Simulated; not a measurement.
Theory: DFT PBE, scalar-relativistic, plane waves, PAW. Cutoff 420 eV, Γ-centred meshes of about 0.25 Å⁻¹ or finer for metals and 0.3 Å⁻¹ for insulators (2π included), Gaussian smearing. No spin polarisation.

Temperature and zero-point effects are left out.

Two forms of Cu₃C were relaxed alike.

1.

```
Cu C
1.0
     2.27266    1.31212    2.65537
    -2.27266    1.31212    2.65537
     0.00000   -2.62425    2.65537
Cu C
3 1
Direct
  0.50000 0.14760 0.85240
  0.85240 0.50000 0.14760
  0.14760 0.85240 0.50000
  0.00000 0.00000 0.00000
```

2.

```
Cu C
1.0
     3.18605   -2.37340    0.00000
     3.18605    2.37340    0.00000
     0.00000    0.00000    5.82815
Cu C
6 2
Direct
  0.42420 0.18286 0.75000
  0.81714 0.57580 0.75000
  0.00000 0.00000 0.00000
  0.00000 0.00000 0.50000
  0.18286 0.42420 0.25000
  0.57580 0.81714 0.25000
  0.70891 0.29109 0.25000
  0.29109 0.70891 0.75000
```

Question: Which form is favoured at zero pressure, and by what margin per atom?

Answer: Cell 2 is lower, by 73 meV/atom. Cell 1 has space group R32 (No. 155), 11.9 Å³/atom and no gap on its mesh; cell 2 has space group Cmcm (No. 63), 11.0 Å³/atom and no gap. The denser one is the lower, and pressure would at first widen the difference. Even the lower one lies +0.62 eV/atom against the reference forms of the elements (uncorrected), so neither is stable at this level. In cell 1, Cu is surrounded by 2 C at 1.98 Å and 8 Cu at 2.55–2.77 Å; C has 6 Cu at 1.98 Å. In cell 2, Cu on a site of symmetry m is surrounded by 2 C at 2.00–2.10 Å and 7 Cu at 2.47–2.63 Å; Cu on a site of symmetry 2/m has 2 C at 2.01 Å and 8 Cu at 2.49–2.63 Å; around C lie 6 Cu at 2.00–2.10 Å. Both come from trial cells of a structure search, whose lowest cell (anti-ReO3 type, Pm-3m, 14.1 Å³/atom) lies 68 meV/atom below the lower of the two.

Cells relaxed within their symmetry can be saddle points. Some structure types and database cells were kept out of the candidates from the start, so a known form may be missing.

Timing: 3 of the runs behind this (PBE cell relaxation; inputs of 4 to 8 atoms) took 14 s to 5.2 min of wall time each, on one thread of Arm Neoverse V1. Launch command: `dft run input.yaml --threads 1 --pin off --max-ram 2560MiB --backend cpu --events-out ev --progress --plain --runs-dir out`. The hosts were shared, and the program was a development build.
